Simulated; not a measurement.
Crystal: SnS.

```xyz
2
Lattice="1.8543 -2.6503 0.0000 1.8543 2.6503 0.0000 0.0000 0.0000 5.1942" Properties=species:S:1:pos:R:3 pbc="T T T"
Sn    0.0000    0.0000    0.0000
S     1.8543    0.0000    2.5971
```

The cell was built by a generator and needn't be a form met in nature.

* Program: an electronic-structure code
* Task: relaxation of cell and atoms
* Functional: LDA
* Potentials or basis: built-in PAW
* Cutoff: 420 eV (not typed: the program's choice for these potentials)
* k mesh: 9 × 9 × 5
* Occupations: fermi-dirac, width 0.05 eV
* Spin: no spin polarisation

At the start: volume 25.53 Å³/atom.

How do energy, volume and symmetry change on relaxing?

It ends after 18 steps and the volume is 20.57 Å³/atom (-19.4 %); space group Cmmm (No. 65, to 0.05 Å).

Step by step:
```
step  energy change (eV)  largest force (eV/Å)  volume (Å³)
   1              0.0000                0.0000        51.05
   2             -0.2861                0.0000        46.55
   3             -0.4641                0.0000        43.06
   4             -0.5909                0.0000        41.02
   5             -0.8041                0.0000        40.11
   6             -0.9556                0.0000        39.66
   7             -1.0753                0.0000        42.57
   8             -1.1311                0.0000        43.58
   9             -1.1381                0.0000        43.71
  10             -1.1496                0.0000        43.22
  11             -1.1664                0.0000        42.04
  12             -1.1704                0.0000        41.52
  13             -1.1710                0.0000        41.21
  14             -1.1710                0.0000        41.23
  15             -1.1764                0.0000        41.23
  16             -1.1771                0.0000        41.18
  17             -1.1772                0.0000        41.15
  18             -1.1772                0.0000        41.15
```

Final structure:
```yaml
crystal:
  lattice:
    - [2.25759, -2.59370, 0.00000]
    - [2.25759, 2.59370, 0.00000]
    - [0.00000, 0.00000, 3.51352]
  atoms:
    - { symbol: Sn, position: [0.00000, 0.00000, 0.00000] }
    - { symbol: S, position: [0.50000, 0.50000, 0.50000] }
```

Caveat: the volume moved by over 15 %; the plane-wave basis is chosen anew once the cell has moved, so the energies of steps on either side of that aren't comparable; the PAW data sets come from PBE, with cores solved anew for the run's functional, which leaves a small shift of forces and pressure.

Cost: the LDA cell relaxation behind this (2 atoms in its input) took 18 s (wall time) on 2 threads of Intel Xeon 6975P-C (Granite Rapids), with a peak memory of 0.43 GiB. Launch command: `dft run input.yaml --threads 2 --pin off --max-ram 5632MiB --backend cpu --events-out ev --progress --plain --runs-dir out`. The host was shared, and the program was a development build.
